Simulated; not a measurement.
# Transmission past a defect: (3,3) C nanotube, Ni in place of one C, part 3 of 4

What does the defect do to the conductance?

DFT PBE, plane waves, PAW; relaxation of a wire's period (the session's first sound run).

So far, conductance of the lead as this run defines it (G₀): step 3 (bands of the perfect wire) 1.99.

**4. Relaxation of the scattering region**

This step: DFT PBE, plane waves, PAW; relaxation of a junction in a wire, ends held.

System of this step: (3,3) C nanotube, Ni in place of one C. The cell holds 108 atoms: 107 C and 1 Ni. Its edges and angles: a = 10.868 Å, b = 10.806 Å, c = 22.198 Å, α = 90.0°, β = 90.0°, γ = 90.0°. Regions: held atoms, 72 atoms (72 C); free atoms, 36 atoms (35 C and 1 Ni). Vacuum lies along a and b. The structure's axis is c.

36 atoms at the defect are free to relax, while 72 stay where the perfect wire has them, so that the ends still repeat as a lead. The cutoff is set under the files' recommended one to save time.

Input file input.yaml:

```yaml
crystal:
  lattice:
    - [10.868, 0.0, 0.0]
    - [0.0, 10.806, 0.0]
    - [0.0, 0.0, 22.1983375192]
  atoms:
    - { symbol: C, position: [0.648270333, 0.625321483, 0.0] }
    - { symbol: C, position: [0.693514289, 0.500080905, 0.0] }
    - { symbol: C, position: [0.306485711, 0.499919095, 0.055555556] }
    - { symbol: C, position: [0.351729667, 0.374678517, 0.055555556] }
    - { symbol: C, position: [0.466301137, 0.6917572, 0.055555556] }
    - { symbol: C, position: [0.596808716, 0.66874403, 0.055555556] }
    - { symbol: C, position: [0.596793625, 0.331410626, 0.055555556] }
    - { symbol: C, position: [0.68187081, 0.433551851, 0.055555556] }
    - { symbol: C, position: [0.31812919, 0.566448149, 0.0] }
    - { symbol: C, position: [0.403206375, 0.668589374, 0.0] }
    - { symbol: C, position: [0.403191284, 0.33125597, 0.0] }
    - { symbol: C, position: [0.533698863, 0.3082428, 0.0] }
    - { symbol: C, position: [0.648270333, 0.625321483, 0.111111111] }
    - { symbol: C, position: [0.693514289, 0.500080905, 0.111111111] }
    - { symbol: C, position: [0.306485711, 0.499919095, 0.166666667] }
    - { symbol: C, position: [0.351729667, 0.374678517, 0.166666667] }
    - { symbol: C, position: [0.466301137, 0.6917572, 0.166666667] }
    - { symbol: C, position: [0.596808716, 0.66874403, 0.166666667] }
    - { symbol: C, position: [0.596793625, 0.331410626, 0.166666667] }
    - { symbol: C, position: [0.68187081, 0.433551851, 0.166666667] }
    - { symbol: C, position: [0.31812919, 0.566448149, 0.111111111] }
    - { symbol: C, position: [0.403206375, 0.668589374, 0.111111111] }
    - { symbol: C, position: [0.403191284, 0.33125597, 0.111111111] }
    - { symbol: C, position: [0.533698863, 0.3082428, 0.111111111] }
    - { symbol: C, position: [0.648270333, 0.625321483, 0.222222222] }
    - { symbol: C, position: [0.693514289, 0.500080905, 0.222222222] }
    - { symbol: C, position: [0.306485711, 0.499919095, 0.277777778] }
    - { symbol: C, position: [0.351729667, 0.374678517, 0.277777778] }
    - { symbol: C, position: [0.466301137, 0.6917572, 0.277777778] }
    - { symbol: C, position: [0.596808716, 0.66874403, 0.277777778] }
[... 72 atom lines left out ...]
    - { symbol: C, position: [0.596793625, 0.331410626, 0.944444444] }
    - { symbol: C, position: [0.68187081, 0.433551851, 0.944444444] }
    - { symbol: C, position: [0.31812919, 0.566448149, 0.888888889] }
    - { symbol: C, position: [0.403206375, 0.668589374, 0.888888889] }
    - { symbol: C, position: [0.403191284, 0.33125597, 0.888888889] }
    - { symbol: C, position: [0.533698863, 0.3082428, 0.888888889] }
magnetization:
  spin_polarized: true
kpoints:
  mp_grid: { grid: [1, 1, 2] }
scf:
  occupations: { method: fermi_dirac, width: 0.1 }
hamiltonian:
  xc: pbe
relax:
  constraints:
    - { sites: [0, 1, 2, 3, 4, 5, 6, 7, 8, 9, 10, 11, 12, 13, 14, 15, 16, 17, 18, 19, 20, 21, 22, 23, 24, 25, 26, 27, 28, 29, 30, 31, 32, 33, 34, 35, 72, 73, 74, 75, 76, 77, 78, 79, 80, 81, 82, 83, 84, 85, 86, 87, 88, 89, 90, 91, 92, 93, 94, 95, 96, 97, 98, 99, 100, 101, 102, 103, 104, 105, 106, 107] }
  f_tol: 0.06
  max_steps: 35
basis:
  ecutwfc: "350 eV"
```

Run with:

```bash
$ dft run input.yaml --threads 4 --pin off --max-ram 16384MiB --backend cpu --events-out ev --progress --plain --runs-dir out
```

Numbers of over 12 decimals in the logs are rounded to 6 here.

What it wrote:

```text
[...]
Warning: crystal.symmetry: narrowed to the stabiliser of the relax constraints — unitary ops 2 → 1; lowered at sites 36, 37, 44, 45, 46, 47, 72, 73, 80, 81, 82, 83 (the operations that carried what is held of a site onto what its image site leaves free; the constrained walk keeps no symmetry that its constraints do not admit)
[...]
Crystal: 108 atoms, lattice volume = 2606.964 Å³
Basis set: ecut = 350 eV, 38787 PW (Γ), exchange–correlation on 144×144×288 points (8 copies of the dense FFT grid, shifted against one another)
Bands: 332, of which v1, the nominal top of the filled ones, is band 223 counted from 1 (222 counted from 0)
Symmetry: 1 space group operations
k-points: 2
[...]
Starting moments: Σ|m| = 1 μB on 1 of 108 sites
[...]
SCF iter   1: F=—  HF=-32679.392141 eV  |F-HF|=—  |Δ(HF+E_count)|=         —  Δρ=3.94e-2 (↑3.86e-2 ↓3.94e-2)  dr2=1.60e2  dr2_m=8.96e-1  M=0.556 μB ∫|m|=0.674 μB  β_m=0.30  ethr=3.10e-3  ⟨swp⟩=6.5  Hψ=6448  notcnv=0  defer=256
[...]
spin=Collinear: LDOS preconditioning applied to the charge; magnetization (m = ρ↑ − ρ↓) channel mixes plain (no charge-response kernel on spin).
SCF iter   2: F=—  HF=-32641.632058 eV  |F-HF|=—  |Δ(HF+E_count)|=    3.78e1  Δρ=2.44e-2 (↑2.42e-2 ↓2.44e-2)  dr2=5.84e1  dr2_m=5.47e-1  M=0.481 μB ∫|m|=0.596 μB  β_m=0.30  ethr=3.10e-3  ⟨swp⟩=3.0  Hψ=2593  notcnv=0  defer=318
[...]
SCF iter   7: F=—  HF=-32623.494452 eV  |F-HF|=—  |Δ(HF+E_count)|=   1.71e-2  Δρ=1.69e-3 (↑1.50e-3 ↓1.69e-3)  dr2=2.14e-3  dr2_m=5.98e-2  M=0.111 μB ∫|m|=0.195 μB  β_m=0.30  ethr=2.17e-6  ⟨swp⟩=2.0  Hψ=2317  notcnv=0  defer=302
[...]
spin-set hold released at iteration 7 (site moments contracting): the magnetisation degrees of freedom join the quasi-Newton model from the next iteration; the mixer history was flushed
SCF iter   8: F=—  HF=-32623.498994 eV  |F-HF|=—  |Δ(HF+E_count)|=   4.54e-3  Δρ=1.28e-3 (↑1.18e-3 ↓1.28e-3)  dr2=9.87e-4  dr2_m=3.60e-2  M=0.097 μB ∫|m|=0.174 μB  β_m=0.63  ethr=4.79e-7  ⟨swp⟩=2.0  Hψ=1722  notcnv=0  defer=302
[...]
SCF iter  14: F=-32623.506191 eV  HF=-32623.506192 eV  |F-HF|=4.37e-7  |Δ(HF+E_count)|=   5.16e-6  Δρ=4.54e-6 (↑4.54e-6 ↓4.11e-6)  dr2=8.51e-7  dr2_m=2.43e-7  M=0.001 μB ∫|m|=0.009 μB  ethr=7.51e-10  ⟨swp⟩=3.0  Hψ=2975  notcnv=0
WARN: the starting moments were not kept: the SCF closed with an absolute magnetisation of 8.8e-3 μB, where they sum to 1 μB in size (1 site). That is at most 0.1 of that sum. Measured as dr2_m measures the in/out step, that magnetisation stands 1.3e-6 eV from none, at or under the dr2_threshold of 9.0e-5 eV: it is no larger than a step whose dr2_m would equal this threshold. The system may hold no moment; this SCF s [...]
SCF 1 converged in 14 iterations: F = -32623.506191 eV  dr2 = 8.51e-7
[...]
relax step   1: F+E_penalty+E_count = -32623.50619136 eV  Δ(F+E_penalty+E_count) = +0.000e0 eV  max|allowed force component| = 1.980e1 eV/Å  Δτ_max = 0.0000 Å  (14 SCF iters, dr2 threshold 9.00e-5 eV, accepted)
[...]
Starting moments: Σ|m| = 1 μB on 1 of 108 sites; this step starts from the density that it was given
[...]
SCF iter   8: F=-32628.978880 eV  HF=-32628.978886 eV  |F-HF|=5.69e-6  |Δ(HF+E_count)|=   3.87e-5  Δρ=9.54e-6 (↑8.13e-6 ↓9.54e-6)  dr2=1.28e-5  dr2_m=1.00e-7  M=0.000 μB ∫|m|=0.002 μB  ethr=1.98e-8  ⟨swp⟩=3.0  Hψ=3128  notcnv=0
the starting moments were not kept: the SCF closed with an absolute magnetisation of 1.6e-3 μB, where they sum to 1 μB in size (1 site). That is at most 0.1 of that sum. Measured as dr2_m measures the in/out step, that magnetisation stands 1.6e-7 eV from none, at or under the dr2_threshold of 1.0e-4 eV: it is no larger than a step whose dr2_m would equal this threshold.
SCF 2 converged in 8 iterations: F = -32628.978880 eV  dr2 = 1.28e-5
[...]
relax step   2: F+E_penalty+E_count = -32628.97888013 eV  Δ(F+E_penalty+E_count) = -5.473e0 eV  max|allowed force component| = 1.012e1 eV/Å  Δτ_max = 0.1918 Å  (8 SCF iters, dr2 threshold 1.00e-4 eV, accepted)
SCF iter   1: F=—  HF=-32631.402263 eV  |F-HF|=—  |Δ(HF+E_count)|=         —  Δρ=7.42e-3 (↑7.42e-3 ↓4.75e-3)  dr2=4.51e-1  dr2_m=5.41e-1  M=0.006 μB ∫|m|=0.054 μB  β_m=0.30  ethr=1.15e-3  ⟨swp⟩=5.2  Hψ=4249  notcnv=0  defer=219
[...]
SCF iter   8: F=-32631.820688 eV  HF=-32631.820685 eV  |F-HF|=3.01e-6  |Δ(HF+E_count)|=   2.31e-5  Δρ=6.33e-6 (↑3.99e-6 ↓6.33e-6)  dr2=1.71e-6  dr2_m=3.59e-7  M=0.001 μB ∫|m|=0.002 μB  ethr=3.10e-9  ⟨swp⟩=1.0  Hψ=3278  notcnv=0
[...]
SCF 3 converged in 8 iterations: F = -32631.820688 eV  dr2 = 1.71e-6
[...]
relax step   3: F+E_penalty+E_count = -32631.82068829 eV  Δ(F+E_penalty+E_count) = -2.842e0 eV  max|allowed force component| = 5.433e0 eV/Å  Δτ_max = 0.1947 Å  (8 SCF iters, dr2 threshold 1.00e-4 eV, accepted)
[...]
relax step   4: F+E_penalty+E_count = -32632.71478183 eV  Δ(F+E_penalty+E_count) = -8.941e-1 eV  max|allowed force component| = 3.294e0 eV/Å  Δτ_max = 0.2000 Å  (8 SCF iters, dr2 threshold 1.00e-4 eV, accepted)
[...]
relax step   5: F+E_penalty+E_count = -32632.99451596 eV  Δ(F+E_penalty+E_count) = -2.797e-1 eV  max|allowed force component| = 1.296e0 eV/Å  Δτ_max = 0.2000 Å  (9 SCF iters, dr2 threshold 1.00e-4 eV, accepted)
[...]
relax step   6: F+E_penalty+E_count = -32631.46985508 eV  Δ(F+E_penalty+E_count) = +1.525e0 eV  max|allowed force component| = 3.429e0 eV/Å  Δτ_max = 0.2000 Å  (8 SCF iters, dr2 threshold 1.00e-4 eV, rejected (line search))
[...]
relax step   7: F+E_penalty+E_count = -32633.08404796 eV  Δ(F+E_penalty+E_count) = -8.953e-2 eV  max|allowed force component| = 2.774e-1 eV/Å  Δτ_max = 0.0457 Å  (13 SCF iters, accepted)
[...]
relax step   8: F+E_penalty+E_count = -32633.08887573 eV  Δ(F+E_penalty+E_count) = -4.828e-3 eV  max|allowed force component| = 6.333e-2 eV/Å  Δτ_max = 0.0204 Å  (7 SCF iters, dr2 threshold 4.81e-6 eV, accepted)
[...]
relax step   9: F+E_penalty+E_count = -32633.08865832 eV  Δ(F+E_penalty+E_count) = +2.174e-4 eV  max|allowed force component| = 8.819e-2 eV/Å  Δτ_max = 0.0069 Å  (10 SCF iters, rejected (line search))
[...]
relax step  10: F+E_penalty+E_count = -32633.08958345 eV  Δ(F+E_penalty+E_count) = -7.077e-4 eV  max|allowed force component| = 1.015e-2 eV/Å  Δτ_max = 0.0034 Å  (10 SCF iters, accepted)
SCF converged after 10 iterations
Magnetization: 0.0000 μB (223.0000 up, 223.0000 down)
Absolute magnetization: 0.0001 μB (∫|ρ↑−ρ↓|, with the PAW one-centre terms)
[...]
Per-site moments (μB) at R_I (Å): [(-1.2810142023619456e-7, 0.591165), (1.7037405769854565e-7, 0.591147), (1.3855577159905524e-7, 0.591147), (-1.7319046106400907e-7, 0.591165), (-1.6640284799097255e-7, 0.591152), (1.3178308855817334e-7, 0.591165), (1.1903821310342761e-7, 0.591152), (-1.5218049020466535e-7, 0.591147), (-1.2153253836422695e-7, 0.591147), (1.8426550047582886e-7, 0.591152), (1.9025044828747757e-7, 0.5911 [...]
Free energy (F): -32633.089583 eV
[...]
Internal energy: -32632.818238 eV  (E = F + TS)
E sigma→0 (E₀):  -32632.953911 eV
Entropy (-TS):   -0.271345 eV (-2.512 meV/atom)
Fermi energy:    -0.011285 eV
[...]
--- Forces (eV/Å), atoms counted from 1 ---
  atom   1  C     -0.00349051    -0.03338800    -0.00273695
  atom   2  C      0.00066715     0.01873036    -0.00466379
  atom   3  C     -0.00072338    -0.01274329     0.01252155
  atom   4  C      0.00976486     0.03293508     0.00574300
  atom   5  C      0.01276817    -0.02075764     0.01525967
  atom   6  C      0.00044748     0.01608543     0.02434222
  atom   7  C     -0.00479282    -0.01196966     0.03693260
  atom   8  C     -0.01364570     0.00616589     0.02554767
  atom   9  C      0.02609741     0.00996103    -0.00297597
  atom  10  C     -0.01882828     0.00313061    -0.00438268
  atom  11  C      0.01149833    -0.01686907    -0.00284857
  atom  12  C     -0.03057534     0.01863254    -0.00346265
  atom  13  C     -0.02008384     0.02279969     0.00697793
  atom  14  C      0.02890301    -0.04094953     0.00758614
  atom  15  C     -0.03769369     0.05617563    -0.01655739
  atom  16  C      0.02132366    -0.03710829    -0.11265337
  atom  17  C     -0.02012205    -0.00405543    -0.04024439
  atom  18  C      0.03350139     0.00922801    -0.02438587
  atom  19  C      0.00039981    -0.02802048    -0.06769001
  atom  20  C     -0.00354290     0.01003101    -0.05485087
  atom  21  C     -0.00677663    -0.02690719     0.02026506
  atom  22  C      0.01646110     0.03670006     0.02264479
  atom  23  C     -0.08281399    -0.00012838     0.06651198
  atom  24  C      0.06791597     0.00121161     0.01087720
  atom  25  C     -0.01005017    -0.15721354    -0.11168149
  atom  26  C     -0.00500238     0.06157231    -0.05479446
  atom  27  C     -0.01786498     0.11552145     0.26692075
  atom  28  C      0.00150303    -0.19503429    -0.06443072
  atom  29  C      0.14419045    -0.03239694     0.02000031
  atom  30  C     -0.10825704     0.13841456    -0.28552515
  atom  31  C     -0.01118452    -0.08284585    -0.01520719
  atom  32  C     -0.05130411     0.10777234     0.09230194
  atom  33  C      0.08941671     0.06871575    -0.12937267
  atom  34  C     -0.04824684    -0.08726789    -0.01413919
  atom  35  C      0.06803163     0.02143470     0.00934931
  atom  36  C     -0.05720569     0.06769019    -0.02735985
  atom  37  C      0.00106837     0.00148238    -0.00124021
  atom  38  C     -0.00077097    -0.00201804    -0.00089022
  atom  39  C     -0.00249321     0.00070803     0.00182122
  atom  40  C     -0.00141518    -0.00235882     0.00212801
[...]
atom  97  C     -0.01829835     0.01693776     0.00165040
  atom  98  C      0.02668222    -0.03427384    -0.00087366
  atom  99  C     -0.00371693    -0.00718747    -0.01180229
  atom 100  C      0.01018631     0.02663057    -0.00389788
  atom 101  C      0.00513177    -0.01863360    -0.01107971
  atom 102  C      0.00834745     0.01659175    -0.02394504
  atom 103  C     -0.00927859    -0.02022714    -0.03634240
  atom 104  C     -0.00727344     0.01219329    -0.02316774
  atom 105  C     -0.00249508    -0.02282336    -0.01417143
  atom 106  C      0.01398633     0.03256310    -0.01678260
  atom 107  C     -0.07596125    -0.00149704    -0.06066181
  atom 108  C      0.06073051     0.00240415    -0.00185057
  max |Σ_I F_I| component: 3.10e-5 eV/Å
--- Relaxed structure (10 steps of the walk, 8 accepted, 0 SCFs on fresh bases) ---
  F+E_penalty+E_count = -32633.08958345 eV   max|allowed force component| = 1.015e-2 eV/Å
  atoms:
    - { symbol: C, position: [0.648270333, 0.625321483, 0.0] }
    - { symbol: C, position: [0.693514289, 0.500080905, 0.0] }
    - { symbol: C, position: [0.306485711, 0.499919, 0.055555556] }
    - { symbol: C, position: [0.351729667, 0.374679, 0.055555556] }
    - { symbol: C, position: [0.466301137, 0.6917572, 0.055555556] }
    - { symbol: C, position: [0.596808716, 0.66874403, 0.055555556] }
    - { symbol: C, position: [0.596793625, 0.331410626, 0.055555556] }
    - { symbol: C, position: [0.68187081, 0.433552, 0.055555556] }
    - { symbol: C, position: [0.31812919, 0.566448149, 0.0] }
    - { symbol: C, position: [0.403206375, 0.668589374, 0.0] }
    - { symbol: C, position: [0.403191284, 0.331256, 0.0] }
    - { symbol: C, position: [0.533698863, 0.3082428, 0.0] }
    - { symbol: C, position: [0.648270333, 0.625321483, 0.111111] }
    - { symbol: C, position: [0.693514289, 0.500080905, 0.111111] }
    - { symbol: C, position: [0.306485711, 0.499919, 0.166667] }
    - { symbol: C, position: [0.351729667, 0.374679, 0.166667] }
    - { symbol: C, position: [0.466301137, 0.6917572, 0.166667] }
    - { symbol: C, position: [0.596808716, 0.66874403, 0.166667] }
    - { symbol: C, position: [0.596793625, 0.331410626, 0.166667] }
    - { symbol: C, position: [0.68187081, 0.433552, 0.166667] }
    - { symbol: C, position: [0.31812919, 0.566448149, 0.111111] }
    - { symbol: C, position: [0.403206375, 0.668589374, 0.111111] }
    - { symbol: C, position: [0.403191284, 0.331256, 0.111111] }
    - { symbol: C, position: [0.533698863, 0.3082428, 0.111111] }
    - { symbol: C, position: [0.648270333, 0.625321483, 0.222222] }
    - { symbol: C, position: [0.693514289, 0.500080905, 0.222222] }
    - { symbol: C, position: [0.306485711, 0.499919, 0.277777778] }
    - { symbol: C, position: [0.351729667, 0.374679, 0.277777778] }
    - { symbol: C, position: [0.466301137, 0.6917572, 0.277777778] }
    - { symbol: C, position: [0.596808716, 0.66874403, 0.277777778] }
    - { symbol: C, position: [0.596793625, 0.331410626, 0.277777778] }
    - { symbol: C, position: [0.68187081, 0.433552, 0.277777778] }
    - { symbol: C, position: [0.31812919, 0.566448149, 0.222222] }
    - { symbol: C, position: [0.403206375, 0.668589374, 0.222222] }
    - { symbol: C, position: [0.403191284, 0.331256, 0.222222] }
    - { symbol: C, position: [0.533698863, 0.3082428, 0.222222] }
    - { symbol: C, position: [0.649451, 0.627087, 0.332804] }
    - { symbol: C, position: [0.693031, 0.500606, 0.333086] }
    - { symbol: C, position: [0.309693, 0.498763, 0.388706] }
    - { symbol: C, position: [0.351918, 0.373341, 0.388540] }
[...]
- { symbol: Ni, position: [0.618884, 0.737324, 0.499850] }
[...]
- { symbol: C, position: [0.648270333, 0.625321483, 0.888888889] }
    - { symbol: C, position: [0.693514289, 0.500080905, 0.888888889] }
    - { symbol: C, position: [0.306485711, 0.499919, 0.944444] }
    - { symbol: C, position: [0.351729667, 0.374679, 0.944444] }
    - { symbol: C, position: [0.466301137, 0.6917572, 0.944444] }
    - { symbol: C, position: [0.596808716, 0.66874403, 0.944444] }
    - { symbol: C, position: [0.596793625, 0.331410626, 0.944444] }
    - { symbol: C, position: [0.68187081, 0.433552, 0.944444] }
    - { symbol: C, position: [0.31812919, 0.566448149, 0.888888889] }
    - { symbol: C, position: [0.403206375, 0.668589374, 0.888888889] }
    - { symbol: C, position: [0.403191284, 0.331256, 0.888888889] }
    - { symbol: C, position: [0.533698863, 0.3082428, 0.888888889] }
```

Elapsed: 12 min, on 4 threads of Arm Neoverse V2, shared host; peak memory 9.9 GiB; 45 min of CPU time.

Relaxation path:

```
step  energy less that of the first step (eV)  largest force component (eV/Å)
   1                                   0.0000                         19.8032
   2                                  -5.4727                         10.1204
   3                                  -8.3145                          5.4330
   4                                  -9.2086                          3.2938
   5                                  -9.4883                          1.2961
   6                                  -7.9637                          3.4292
   7                                  -9.5779                          0.2774
   8                                  -9.5827                          0.0633
   9                                  -9.5825                          0.0882
  10                                  -9.5834                          0.0102
```

Relaxation steps 6, 9 were tried and not accepted.

The atoms that moved most (Å):

```
atom      dx     dy      dz  length
Ni54   0.240  0.741  -0.003   0.779
 C53  -0.230  0.312   0.000   0.388
 C49   0.167  0.073  -0.054   0.190
 C61   0.156  0.070   0.049   0.178
 C56  -0.062  0.054  -0.003   0.082
 C50  -0.053  0.045  -0.013   0.071
 C70  -0.048  0.047  -0.019   0.070
 C62  -0.052  0.044   0.006   0.068
```

This step gave:

* energy at zero smearing: -32632.9539 eV

The largest force component on a free atom ends at 0.010 eV/Å, under the limit of 0.06. Ni ends nearest to C at 1.78 Å, C at 1.78 Å and C at 1.90 Å.

[end of part 3 of 4]

[Logs are printed without paths, hosts, clocks, repeated set-up lines and the standing remarks that a program may print on its own settings, such as how far it seeks lower states.]

[Hosts, paths, dates, database ids (printed as entryN), source tags and the programs' standing remarks are cut or masked in the printed files.]
